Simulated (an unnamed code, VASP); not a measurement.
## Cross-check of Ga12Sb5As7 (generalised stacking fault on (111) (shuffle set) of a GaAs-GaSb solid solution) between VASP and the unnamed code

Wanted: the spread between two codes on one cell, functional and k mesh. The cell is taken from a series of runs on this material, whose earlier steps may have relaxed, scaled, displaced or heated it; both programs get it as it stands.

Calculated with the unnamed code; plane waves, with VASP 6.6.1 beside it; PBE.

**1. Starting point**

The cell holds 48 atoms: 24 Ga, 10 Sb and 14 As. Cell: a = 8.267 Å, b = 7.159 Å, c = 20.296 Å, α = 90.0°, β = 86.1°, γ = 90.0°. As first built, before any earlier steps moved the atoms or strained the cell (in the runner's words): zinc-blende GaAs (a = 5.8453 A), cell with z along [111], 2 x 1 x 2 periods; the third cell vector is tilted by 0.333 of 1/2[1-10] and lengthened by 0 A, so the cell holds one fault (shuffle set); displaced by a Gaussian of 0.01 A; 10 of 24 As sites given to Sb at random (lattice constant by Vegard's rule between GaAs and GaSb). The structure's axis is c.

**2. The unnamed code: single point, PBE**

The unnamed code runs on its default PAW (the set named soft_2) files.

With cell and atoms fixed, the geometry can't cause a difference; cores, projectors, grids and the points listed under the comparison can.

Contents of input.yaml:

```yaml
crystal:
  lattice:
    - [8.2665, 0.0, 0.0]
    - [0.0, 7.159, 0.0]
    - [1.37778, 0.0, 20.24871]
  atoms:
    - { symbol: Ga, position: [0.59545, 0.49949, 0.93768] }
    - { symbol: Sb, position: [0.73899, 0.4992, 0.06321] }
    - { symbol: Ga, position: [0.7326, 0.83, 0.10396] }
    - { symbol: As, position: [0.71048, 0.83388, 0.2295] }
    - { symbol: Ga, position: [0.09469, 0.49954, 0.93758] }
    - { symbol: As, position: [0.24044, 0.4992, 0.06177] }
    - { symbol: Ga, position: [0.23288, 0.82928, 0.10454] }
    - { symbol: As, position: [0.21184, 0.834, 0.22878] }
    - { symbol: Ga, position: [0.34349, 0.99956, 0.93837] }
    - { symbol: As, position: [0.49, 0.99925, 0.06255] }
    - { symbol: Ga, position: [0.48382, 0.33332, 0.10376] }
    - { symbol: As, position: [0.46272, 0.3356, 0.22934] }
    - { symbol: Ga, position: [0.45368, 0.66593, 0.2709] }
    - { symbol: As, position: [0.43349, 0.66478, 0.39516] }
    - { symbol: Ga, position: [0.70673, 0.16793, 0.27045] }
    - { symbol: Sb, position: [0.68518, 0.16633, 0.39564] }
    - { symbol: Ga, position: [0.67473, 0.49978, 0.43723] }
    - { symbol: Sb, position: [0.65762, 0.49925, 0.56253] }
    - { symbol: Ga, position: [0.65251, 0.83457, 0.6035] }
    - { symbol: Sb, position: [0.62785, 0.83417, 0.7283] }
    - { symbol: Ga, position: [0.8458, 0.99944, 0.93813] }
    - { symbol: Sb, position: [0.9895, 0.00078, 0.06254] }
    - { symbol: Ga, position: [0.98113, 0.33452, 0.10452] }
    - { symbol: As, position: [0.96183, 0.33382, 0.22945] }
    - { symbol: Ga, position: [0.95663, 0.6683, 0.26992] }
    - { symbol: Sb, position: [0.93393, 0.66748, 0.3962] }
    - { symbol: Ga, position: [0.20196, 0.16454, 0.27121] }
    - { symbol: As, position: [0.18601, 0.16734, 0.3957] }
    - { symbol: Ga, position: [0.17724, 0.5001, 0.43672] }
    - { symbol: As, position: [0.15689, 0.50078, 0.56304] }
    - { symbol: Ga, position: [0.15031, 0.8358, 0.60407] }
    - { symbol: As, position: [0.12879, 0.83168, 0.72965] }
    - { symbol: Ga, position: [0.42759, 0.99942, 0.43695] }
    - { symbol: As, position: [0.40564, 0.00019, 0.56227] }
    - { symbol: Ga, position: [0.39908, 0.33277, 0.604] }
    - { symbol: As, position: [0.37881, 0.33311, 0.72967] }
    - { symbol: Ga, position: [0.36982, 0.66692, 0.77153] }
    - { symbol: Sb, position: [0.35094, 0.66746, 0.89552] }
    - { symbol: Ga, position: [0.62241, 0.16802, 0.77052] }
    - { symbol: Sb, position: [0.59986, 0.16664, 0.89623] }
    - { symbol: Ga, position: [0.92622, 0.99782, 0.43705] }
    - { symbol: Sb, position: [0.90557, 0.0022, 0.56253] }
    - { symbol: Ga, position: [0.90135, 0.33333, 0.60397] }
    - { symbol: As, position: [0.87746, 0.33141, 0.72925] }
    - { symbol: Ga, position: [0.87368, 0.66722, 0.77169] }
    - { symbol: As, position: [0.84831, 0.66543, 0.89609] }
    - { symbol: Ga, position: [0.1212, 0.16662, 0.77061] }
    - { symbol: Sb, position: [0.10246, 0.16416, 0.8957] }
kpoints:
  mp_grid: { grid: [2, 2, 1] }
hamiltonian:
  xc: pbe
scf:
  occupations: { method: fermi_dirac, width: 0.05 }
output:
  forces: true
  stress: true
  populations: true
  dos:
    method: { smearing: { sigma: 0.1 } }
    de: 0.1
    projected: { site_lists: { As: [As], Ga: [Ga], Sb: [Sb] } }
  eigenvalues: true
  write_density: true
  write_potential: true
  volumetric_format: npy
```

The run is started by

```console
> dft run input.yaml --threads 8 --pin off --max-ram 15872MiB --backend cpu --events-out ev --progress --plain --runs-dir out
```

Numbers of over 12 decimals in the logs are rounded to 6 here.

What it wrote:

```text
Engine: dft, aarch64-unknown-linux-gnu
Pseudopotentials: kind: paw
Pseudopotential: Ga, paw, valence charge 13, recommended cutoff 420 eV (normal), Ga.paw
Pseudopotential: Sb, paw, valence charge 15, recommended cutoff 420 eV (normal), Sb.paw
Pseudopotential: As, paw, valence charge 15, recommended cutoff 420 eV (normal), As.paw
Functional definition: PBE
  parameter kappa = 0.804
  parameter beta = 0.066725
  exchange = pbe_x(kappa = kappa, mu = beta*pi^2/3)
  correlation = pbe_c(beta = beta)
Crystal: 48 atoms, lattice volume = 1198.316 Å³
Basis set: ecut = 420 eV, 23391 PW (Γ), exchange–correlation on 120×96×288 points (8 copies of the dense FFT grid, shifted against one another)
Bands: 404, of which v1, the nominal top of the filled ones, is band 336 counted from 1 (335 counted from 0)
Symmetry: 1 space group operations
Space group: P1 (ITA 1), of the structure as read, at distance tolerance 1.1e-4 Å
k-points: 4
Non-local potential: Ga, projectors of the file, l = 0: 2, l = 1: 2, l = 2: 3, l = 3: 1
Non-local potential: Sb, projectors of the file, l = 0: 2, l = 1: 2, l = 2: 2, l = 3: 2
Non-local potential: As, projectors of the file, l = 0: 2, l = 1: 2, l = 2: 3, l = 3: 1
PAW form: soft (Blöchl's): semilocal exchange-correlation on the pseudo side does not see the compensation charge
PAW one-centre angular grid: Ga, 590 points (default); XC on 64 Gauss nodes
PAW one-centre angular grid: Sb, 590 points (default); XC on 64 Gauss nodes
PAW one-centre angular grid: As, 590 points (default); XC on 64 Gauss nodes
Initial density: superposition of atomic densities (neutral atoms: chi_scale 0, normalization atom), corrected by the library's trained network
Initial wavefunctions: pseudopotential atomic-orbital guess
Functional: x = pbe(κ = 0.804, μ = 0.219515), c = pbe(β = 0.066725)
SCF iter   1: F=—  HF=-223629.374112 eV  |F-HF|=—  |Δ(HF+E_count)|=         —  Δρ=1.82e-3  dr2=7.85e-2  ethr=1.77e-3  ⟨swp⟩=6.0  Hψ=5867  notcnv=0  defer=6
preconditioner: auto → LDOS  [metal: Δε(μ)=0.054 eV  Ē_g=14.088 eV  σ=0.050 eV  W_gap=0.26  n_scr=304 (ndim 8)  ℏωp=22.3 eV  f_vac=0.080  D(μ)=6.90/eV (n_scr^D=22)  β→1.0]
SCF iter   2: F=—  HF=-223629.341445 eV  |F-HF|=—  |Δ(HF+E_count)|=   3.27e-2  Δρ=1.36e-3  dr2=3.38e-2  ethr=1.17e-5  ⟨swp⟩=2.0  Hψ=2976  notcnv=0  defer=220
SCF iter   3: F=—  HF=-223629.329976 eV  |F-HF|=—  |Δ(HF+E_count)|=   1.15e-2  Δρ=4.07e-4  dr2=3.52e-3  ethr=5.03e-6  ⟨swp⟩=2.0  Hψ=2454  notcnv=0  defer=220
SCF iter   4: F=—  HF=-223629.328413 eV  |F-HF|=—  |Δ(HF+E_count)|=   1.56e-3  Δρ=8.26e-5  dr2=1.98e-4  ethr=5.24e-7  ⟨swp⟩=2.0  Hψ=2530  notcnv=0  defer=220
SCF iter   5: F=—  HF=-223629.328425 eV  |F-HF|=—  |Δ(HF+E_count)|=   1.19e-5  Δρ=2.62e-5  dr2=2.29e-5  ethr=2.95e-8  ⟨swp⟩=2.2  Hψ=2463  notcnv=0  defer=220
SCF iter   6: F=—  HF=-223629.328493 eV  |F-HF|=—  |Δ(HF+E_count)|=   6.87e-5  Δρ=9.47e-6  dr2=3.19e-6  ethr=3.41e-9  ⟨swp⟩=2.0  Hψ=2456  notcnv=0  defer=220
SCF iter   7: F=—  HF=-223629.328493 eV  |F-HF|=—  |Δ(HF+E_count)|=   1.87e-7  Δρ=2.96e-6  dr2=2.21e-7  ethr=4.75e-10  ⟨swp⟩=2.0  Hψ=2402  notcnv=0  defer=220
SCF iter   8: F=-223629.328493 eV  HF=-223629.328493 eV  |F-HF|=4.45e-9  |Δ(HF+E_count)|=   4.81e-8  Δρ=1.36e-6  dr2=2.51e-8  ethr=1.49e-11  ⟨swp⟩=14.5  Hψ=12476  notcnv=0
SCF 1 converged in 8 iterations: F = -223629.328493 eV  dr2 = 2.51e-8
  greatest PAW one-centre occupation: 0.999 electrons in one spin orbital (limit 2), on the As atom at site 45 (counted from 0), in its partial waves of l = 2
SCF converged after 8 iterations
Free energy (F): -223629.328493 eV
Harris-Foulkes:  -223629.328493 eV  (|F-HF|=4.45e-9)
Internal energy: -223629.269536 eV  (E = F + TS)
E sigma→0 (E₀):  -223629.299015 eV
Entropy (-TS):   -0.058957 eV (-1.228 meV/atom)
Fermi energy:    8.133575 eV
--- Per-component energies (eV) ---
  E_band       = -6966.357613
  E_kinetic    = 6304.567076
  E_local      = -93807.473577  (includes V_loc(G=0)·N_el)
  E_nonlocal   = 4432.722517
  E_hartree    = 45574.930610
  E_xc         = -4151.854257
  E_vxc        = -3464.415704  (∫ρ·V_xc dr)
  E_paw        = -119186.916873  (= ΣΔE_a)
  E_vpaw       = -11581.601951  (= ΣTr[D̂ρ^β])
  E_aug_tail   = -0.002613  (compensation charges beyond the density's cutoff)
  E_ewald      = -62795.242420
  E_smearing   = -0.058957  (= −TS)
  E_closure    = -0.000000  (closes the sum)
  Σ components = -223629.328493   (vs F -223629.328493, Δ=0.00e0)
--- Forces (eV/Å), atoms counted from 1 ---
  atom   1  Ga     1.29307019     0.45730217     0.77637887
  atom   2  Sb    -0.71546043     0.10608329    -1.40701398
  atom   3  Ga    -0.79442629     0.67219475     1.03929139
  atom   4  As    -0.09640738     0.03755825    -0.02001983
  atom   5  Ga    -0.36633693     0.39662342     0.87022247
  atom   6  As    -0.89224680     0.00035971    -0.28286259
[...]
k-point 3: bands = [... 332 lower, 7.1985, 7.2349, 7.5780, 7.6400, 9.0584, 9.1125, 9.2633, 9.3332, ... 64 higher]
--- Löwdin populations: 48 sites ---
  site symbol       q [e]
     0     Ga     13.1614
     1     Sb     14.6637
     2     Ga     13.1281
     3     As     15.0259
     4     Ga     13.1162
     5     As     15.0832
     6     Ga     13.0358
     7     As     15.0163
     8     Ga     13.2184
     9     As     15.0761
    10     Ga     13.0341
    11     As     15.0269
    12     Ga     12.9482
    13     As     15.0211
    14     Ga     13.0416
    15     Sb     14.6072
    16     Ga     13.2332
    17     Sb     14.6124
    18     Ga     13.2368
    19     Sb     14.6144
    20     Ga     13.1758
    21     Sb     14.6872
    22     Ga     13.1358
    23     As     15.0177
[...]
40     Ga     13.2404
    41     Sb     14.6019
    42     Ga     13.1411
    43     As     15.0195
    44     Ga     13.0604
    45     As     15.0031
    46     Ga     13.0596
    47     Sb     14.5878
  spilling = 0.001543 (of n_electrons = 672.000000)
```

Run time: 65 s. Hardware: 8 threads of Arm Neoverse V1, shared host; peak memory 8 GiB.

Reading the cycles: dr2 is the Hartree energy of the density residual (eV), the measure of convergence; HF is the Harris–Foulkes estimate of the energy, which meets the free energy F at convergence.

**3. VASP: single point, PBE**

The same cell, functional, mesh and smearing now go to VASP, with its own data sets.

Lines of VASP's logs that name or quote its potential files are left out.

Contents of INCAR:

```
SYSTEM = Ga12Sb5As7
PREC = Accurate
ENCUT = 500
EDIFF = 1E-06
NELM = 120
ISMEAR = -1
SIGMA = 0.05
LREAL = Auto
ALGO = Normal
GGA = PE
NBANDS = 256
LORBIT = 11
LWAVE = .FALSE.
LCHARG = .FALSE.
ISIF = 2
LASPH = .TRUE.
GGA_COMPAT = .FALSE.
KPAR = 4
```

Contents of POSCAR:

```
Ga12Sb5As7
1.0
    8.2665000000      0.0000000000      0.0000000000
    0.0000000000      7.1590000000      0.0000000000
    1.3777800000      0.0000000000     20.2487100000
Ga Sb As
24 10 14
Direct
    0.5954500000      0.4994900000      0.9376800000
    0.7326000000      0.8300000000      0.1039600000
    0.0946900000      0.4995400000      0.9375800000
    0.2328800000      0.8292800000      0.1045400000
    0.3434900000      0.9995600000      0.9383700000
    0.4838200000      0.3333200000      0.1037600000
    0.4536800000      0.6659300000      0.2709000000
    0.7067300000      0.1679300000      0.2704500000
    0.6747300000      0.4997800000      0.4372300000
    0.6525100000      0.8345700000      0.6035000000
    0.8458000000      0.9994400000      0.9381300000
    0.9811300000      0.3345200000      0.1045200000
    0.9566300000      0.6683000000      0.2699200000
    0.2019600000      0.1645400000      0.2712100000
    0.1772400000      0.5001000000      0.4367200000
    0.1503100000      0.8358000000      0.6040700000
    0.4275900000      0.9994200000      0.4369500000
    0.3990800000      0.3327700000      0.6040000000
    0.3698200000      0.6669200000      0.7715300000
    0.6224100000      0.1680200000      0.7705200000
    0.9262200000      0.9978200000      0.4370500000
    0.9013500000      0.3333300000      0.6039700000
    0.8736800000      0.6672200000      0.7716900000
    0.1212000000      0.1666200000      0.7706100000
    0.7389900000      0.4992000000      0.0632100000
    0.6851800000      0.1663300000      0.3956400000
    0.6576200000      0.4992500000      0.5625300000
    0.6278500000      0.8341700000      0.7283000000
    0.9895000000      0.0007800000      0.0625400000
    0.9339300000      0.6674800000      0.3962000000
    0.3509400000      0.6674600000      0.8955200000
    0.5998600000      0.1666400000      0.8962300000
    0.9055700000      0.0022000000      0.5625300000
    0.1024600000      0.1641600000      0.8957000000
    0.7104800000      0.8338800000      0.2295000000
    0.2404400000      0.4992000000      0.0617700000
    0.2118400000      0.8340000000      0.2287800000
    0.4900000000      0.9992500000      0.0625500000
    0.4627200000      0.3356000000      0.2293400000
    0.4334900000      0.6647800000      0.3951600000
    0.9618300000      0.3338200000      0.2294500000
    0.1860100000      0.1673400000      0.3957000000
    0.1568900000      0.5007800000      0.5630400000
    0.1287900000      0.8316800000      0.7296500000
    0.4056400000      0.0001900000      0.5622700000
    0.3788100000      0.3331100000      0.7296700000
    0.8774600000      0.3314100000      0.7292500000
    0.8483100000      0.6654300000      0.8960900000
```

Contents of KPOINTS:

```
Automatic mesh
0
Gamma
2 2 1
0 0 0
```

Potentials, in the order of the species: Ga_d, Sb and As (PBE family, release 64).

The run is started by

```console
> mpirun -np 8 vasp_std
```

What it wrote:

```text
[banner, memory and clock lines left out]
running    8 mpi-ranks, on    1 nodes
[...]
|                                                                             |
|           W    W    AA    RRRRR   N    N  II  N    N   GGGG   !!!           |
|           W    W   A  A   R    R  NN   N  II  NN   N  G    G  !!!           |
|           W    W  A    A  R    R  N N  N  II  N N  N  G       !!!           |
|           W WW W  AAAAAA  RRRRR   N  N N  II  N  N N  G  GGG   !            |
|           WW  WW  A    A  R   R   N   NN  II  N   NN  G    G                |
|           W    W  A    A  R    R  N    N  II  N    N   GGGG   !!!           |
|                                                                             |
|     For optimal performance we recommend to set                             |
|       NCORE = 2 up to number-of-cores-per-socket                            |
|     NCORE specifies how many cores store one orbital (NPAR=cpu/NCORE).      |
|     This setting can greatly improve the performance of VASP for DFT.       |
|     The default, NCORE=1 might be grossly inefficient on modern             |
|     multi-core architectures or massively parallel machines. Do your        |
|     Unfortunately you need to use the default for GW and RPA                |
|     calculations (for HF NCORE is supported but not extensively tested      |
|     yet).                                                                   |
|                                                                             |

 LDA part: xc-table for (Slater+PW92), standard interpolation
 POSCAR, INCAR and KPOINTS ok, starting setup
[...]
entering main loop
       N       E                     dE             d eps       ncg     rms          rms(c)
DAV:   1     0.507439740258E+04    0.50744E+04   -0.16675E+05  2048   0.224E+03
DAV:   2     0.103680602997E+04   -0.40376E+04   -0.39247E+04  2096   0.636E+02
DAV:   3    -0.492321147964E+02   -0.10860E+04   -0.10084E+04  2472   0.220E+02
DAV:   4    -0.175232711264E+03   -0.12600E+03   -0.12125E+03  2416   0.696E+01
[...]
DAV:  16    -0.182475604246E+03   -0.18010E-05   -0.26325E-05  2592   0.386E-02    0.581E-03
DAV:  17    -0.182475607529E+03   -0.32832E-05   -0.11183E-05  2440   0.197E-02    0.283E-03
DAV:  18    -0.182475607351E+03    0.17828E-06   -0.25649E-06  1600   0.937E-03
   1 F= -.18247561E+03 E0= -.18244552E+03  d E =-.601843E-01
```

Parts of OUTCAR (step 3):

```text
  Total       29.1364617     27.8935391     24.2025299      0.9930104     -2.1340138    -11.4659970
  in kB       38.9561473     37.2943300     32.3593624      1.3276787     -2.8532276    -15.3303128
  external PRESSURE =      36.2032799 kB  Pullay stress =       0.0000000 kB

 POSITION                                       TOTAL-FORCE (eV/Angst)
 -----------------------------------------------------------------------------------
      6.21420      3.57585     18.98681         1.294175      0.457900      0.790832
      6.19927      5.94197      2.10506        -0.797024      0.675169      1.041130
      2.07453      3.57621     18.98479        -0.367679      0.399919      0.881707
      2.06914      5.93682      2.11680         1.110272     -0.560087      0.358963
      4.13233      7.15585     19.00078         0.808440     -0.121012      1.425366
      4.14246      2.38624      2.10101        -1.054191     -0.897691      0.732474
      4.12359      4.76739      5.48538         0.091806      0.021423     -0.075218
      6.21480      1.20221      5.47626        -0.096714     -0.070964     -1.189023
      6.18006      3.57793      8.85334        -0.841133      0.540788     -0.398976
      6.22546      5.97469     12.22010        -1.247638      0.357701     -0.402589
      8.28434      7.15499     18.99592         0.299421     -1.194364      0.654613
      8.25452      2.39483      2.11640         1.368955      0.334806      0.887161
      8.27987      4.78436      5.46553        -0.072263     -0.053174     -0.985310
      2.04317      1.17794      5.49165         0.291635      0.127816     -0.096412
[...]
-----------------------------------------------------------------------------------
    total drift:                               -0.015493     -0.007800     -0.027404

  FREE ENERGIE OF THE ION-ELECTRON SYSTEM (eV)
  ---------------------------------------------------
  free  energy   TOTEN  =      -182.4756073505 eV

  energy  without entropy=     -182.4154230895  energy(sigma->0) =     -182.44551522

[... 3 further parts left out ...]
[key lines of the parts left out:]
E-fermi :   4.5331
```

The run ends at a pressure of 3.62 GPa, with forces up to 1.7 eV/Å.

**4. Differences**

Known differences besides the potentials themselves: the data sets hold 672 valence electrons in the unnamed code (on its default PAW (the set named soft_2) files) and 432 in VASP; the cutoff is 420 eV in the unnamed code and 500 eV in VASP (PREC = Accurate, projectors in real space). Total energies have different zeros and are not compared.

Both answers:

```csv
quantity,unnamed code,VASP,difference
pressure (GPa),3.48,3.62,-0.14
```

Forces on 8 of the 48 atoms, those with the largest forces and the largest differences (eV/Å; atoms numbered as in POSCAR):

```csv
atom,"unnamed code x, y, z","VASP x, y, z"
Ga1,"1.293, 0.457, 0.776","1.294, 0.458, 0.791"
Ga2,"-0.794, 0.672, 1.039","-0.797, 0.675, 1.041"
Ga5,"0.805, -0.120, 1.411","0.808, -0.121, 1.425"
Ga6,"-1.050, -0.894, 0.730","-1.054, -0.898, 0.732"
Ga12,"1.362, 0.334, 0.885","1.369, 0.335, 0.887"
Ga19,"-0.734, -0.505, -1.162","-0.735, -0.506, -1.165"
Sb25,"-0.715, 0.106, -1.407","-0.717, 0.107, -1.415"
As36,"-0.892, 0.000, -0.283","-0.892, -0.002, -0.295"
```

The forces differ by 3.7 meV/Å r.m.s., which is 0.7 % of the r.m.s. force of 0.569 eV/Å (both taken over all components).

**5. Results**

| Property | Result |
| --- | --- |
| r.m.s. force difference (single point, PBE) | 0.66 % of the r.m.s. force |

The r.m.s. force difference is 0.66 % of the r.m.s. force (single point, PBE), within the 3 % picked in this series as the mark of a large difference. The data sets hold unlike numbers of valence electrons (672 in the unnamed code and 432 in VASP), so part of the differences may come from the potentials. Such differences can come from data sets, numerical settings and the points named under the comparisons, not from the functional's error against experiment.

[Lines on the potential files, build, host, timing and source positions are cut from VASP's logs without a mark.]

[Logs are printed without paths, hosts, clocks, repeated set-up lines and the standing remarks that a program may print on its own settings, such as how far it seeks lower states.]

[Hosts, paths, dates, database ids (printed as entryN), source tags and the programs' standing remarks are cut or masked in the printed files.]

[VASP runs that did not converge can be left out without a line of their own.]
